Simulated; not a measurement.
## FeBrO, relaxation

input.yaml:

```yaml
crystal:
  lattice:
    - [3.852386, -0.039091, -0.013735]
    - [-0.082874, 8.590969, 0.017622]
    - [-0.012087, 0.007315, 3.591639]
  atoms:
    - { symbol: Fe, position: [0.010794, 0.087093, 0.5038], spin: 4.0 }
    - { symbol: Fe, position: [0.504225, 0.899916, 0.996861], spin: -4.0 }
    - { symbol: O, position: [0.994545, 0.918178, 0.98517] }
    - { symbol: O, position: [0.492584, 0.086761, 0.493437] }
    - { symbol: Br, position: [0.003981, 0.299298, 4.7e-05] }
    - { symbol: Br, position: [0.494253, 0.702112, 0.509674] }
kpoints:
  mp_grid: { grid: [5, 2, 5], shift: [0.5, 0.0, 0.0] }
magnetization:
  spin_polarized: true
scf:
  occupations: { method: fermi_dirac }
  lower_state_search: "off"
hamiltonian:
  pseudopotentials: { kind: paw }
  xc: pbe
  hubbard: { projectors: atomic, sites: [{ species: Fe, l: d, u_eff: 4.41 }] }
basis:
  ecutwfc: 420
  fft_grid_basis: typed
relax:
  max_steps: 40
  cell: { p_target: 0.0 }
output:
  forces: true
  stress: true
  eigenvalues: true
  bader: false
  populations: true
  elf: true
  write_potential: true
  volumetric_format: npy
  dos:
    e_range: [-12, 8]
    de: 0.05
    projected: { site_lists: { Br: [Br], Fe: [Fe], O: [O] } }
checkpoint:
  read: saved_state
```

Launch command:

```bash
dft run input.yaml --threads 2 --pin off --max-ram 4096MiB --backend cpu --events-out ev --progress --plain --runs-dir out
```

Origin of the cell: a cell with some sites substituted, so it need not be a known compound.

The smearing width isn't typed, so it takes its default of 0.1 eV.

The saved state is a converged single point of the same cell, with its larger moments on Fe1 up, Fe2 down.

Steps («new basis» is an SCF on plane waves selected anew at the same cell):

| step | ΔF (meV/atom) | max force component (eV/Å) | P (GPa) | volume (Å³) | SCF iterations | step was |
| --- | --- | --- | --- | --- | --- | --- |
| 1 | 0.0 | 1.968 | 2.57 | 118.85 | 10 | accepted |
| 2 | -114.8 | 1.277 | -1.26 | 119.33 | 11 | accepted |
| 3 | -163.3 | 0.354 | -0.13 | 117.88 | 10 | accepted |
| 4 | -168.8 | 0.121 | -0.63 | 121.40 | 8 | accepted |
| 5 | -169.9 | 0.024 | 0.04 | 120.45 | 8 | accepted |
| 6 | -169.9 | 0.010 | -0.08 | 120.64 | 8 | accepted |
| 7 | -169.9 | 0.001 | 0.00 | 120.48 | 6 | accepted |
| 8 | -171.2 | 0.001 | 0.10 | 120.48 | 10 | new basis |
| 9 | -171.2 | 0.002 | 0.08 | 121.65 | 7 | accepted |
| 10 | -170.8 | 0.013 | 0.03 | 123.43 | 7 | accepted |
| 11 | -170.8 | 0.006 | -0.01 | 123.44 | 6 | accepted |
| 12 | -171.8 | 0.006 | 0.01 | 123.44 | 9 | new basis |
| 13 | -171.6 | 0.002 | 0.02 | 124.17 | 9 | accepted |
| 14 | -171.5 | 0.001 | 0.01 | 124.97 | 10 | accepted |
| 15 | -171.9 | 0.001 | 0.01 | 124.97 | 9 | new basis |

Step 1, with forces in eV/Å:

```xyz
6
Lattice="3.852 -0.039 -0.014 -0.083 8.591 0.018 -0.012 0.007 3.592" Properties=species:S:1:pos:R:3:forces:R:3 pbc="T T T" step=1
Fe    0.028    0.751    1.811   -0.755    0.748    0.045
Fe    1.856    7.719    3.589   -0.464    0.352    0.204
O     3.743    7.856    3.541    0.401    1.544    0.081
O     1.884    0.730    1.767    0.912   -1.968   -0.014
Br   -0.009    2.571    0.005   -0.027    0.427   -0.050
Br    1.840    6.016    1.836   -0.068   -1.103   -0.266
```

Step 2, with forces in eV/Å:

```xyz
6
Lattice="3.866 -0.035 0.005 -0.072 8.649 0.010 0.005 0.005 3.569" Properties=species:S:1:pos:R:3:forces:R:3 pbc="T T T" step=2
Fe    0.065    0.841    1.809   -0.654    0.705   -0.049
Fe    1.872    7.731    3.558   -0.248   -0.135    0.088
O     3.773    8.072    3.561    0.407    0.878    0.000
O     1.939    0.553    1.767    0.452   -1.277    0.025
Br    0.003    2.749    0.005    0.027   -0.263   -0.011
Br    1.816    5.872    1.796    0.015    0.093   -0.053
```

Step 3, with forces in eV/Å:

```xyz
6
Lattice="3.853 -0.044 0.003 -0.094 8.687 -0.001 0.003 0.000 3.522" Properties=species:S:1:pos:R:3:forces:R:3 pbc="T T T" step=3
Fe    0.029    0.878    1.770   -0.204    0.354   -0.069
Fe    1.853    7.767    3.509   -0.175   -0.341    0.050
O     3.767    8.244    3.509    0.025    0.273    0.049
O     1.921    0.351    1.755    0.305   -0.231   -0.023
Br   -0.001    2.776   -0.007    0.021   -0.182    0.018
Br    1.795    5.877    1.759    0.028    0.128   -0.025
```

Step 4, with forces in eV/Å:

```xyz
6
Lattice="3.895 -0.033 0.001 -0.066 8.985 -0.007 0.001 -0.002 3.469" Properties=species:S:1:pos:R:3:forces:R:3 pbc="T T T" step=4
Fe    0.016    0.899    1.736   -0.079    0.027   -0.046
Fe    1.887    8.047    3.452   -0.071   -0.039    0.024
O     3.829    8.579    3.452    0.012    0.107    0.029
O     1.944    0.331    1.729    0.121   -0.081   -0.012
Br    0.004    2.797   -0.008    0.013   -0.085    0.017
Br    1.864    6.153    1.723    0.004    0.072   -0.013
```

Step 5, with forces in eV/Å:

```xyz
6
Lattice="3.877 -0.026 -0.001 -0.050 8.968 -0.003 -0.001 -0.001 3.465" Properties=species:S:1:pos:R:3:forces:R:3 pbc="T T T" step=5
Fe    0.006    0.904    1.726   -0.002   -0.012   -0.002
Fe    1.883    8.030    3.456    0.001    0.016   -0.003
O     3.825    8.583    3.455   -0.006    0.020    0.000
O     1.940    0.325    1.726    0.007   -0.024   -0.001
Br    0.016    2.788   -0.008    0.000    0.018    0.005
Br    1.873    6.147    1.723    0.000   -0.018    0.000
```

Step 15, with forces in eV/Å:

```xyz
6
Lattice="3.875 -0.016 0.000 -0.025 9.315 0.000 0.000 0.001 3.462" Properties=species:S:1:pos:R:3:forces:R:3 pbc="T T T" step=15
Fe    0.004    0.907    1.724    0.000   -0.001    0.001
Fe    1.909    8.380    3.456    0.000    0.001    0.000
O     3.849    8.946    3.456   -0.001    0.000    0.000
O     1.939    0.325    1.725    0.001    0.000    0.000
Br    0.012    2.795   -0.007    0.000    0.001    0.000
Br    1.901    6.491    1.726    0.000   -0.001    0.000
```

```yaml
Free_energy_lowered_by: 171.9 meV/atom
Volume_change: 5.15 %
Final_pressure: 0.01 GPa
Relaxation_steps_listed: 15
Site_moments_at_the_end_small_spheres_which_read_low: Fe1 +3.8, Fe2 -3.8 μB
Total_moment: 0.00 μB
```

Caveats: the magnetic state was chosen at the start cell and may not be the lowest after relaxing.

Time: 4.6 min on 2 threads of Arm Neoverse V2, with other jobs on the host, peak memory 0.53 GiB, from a saved density.
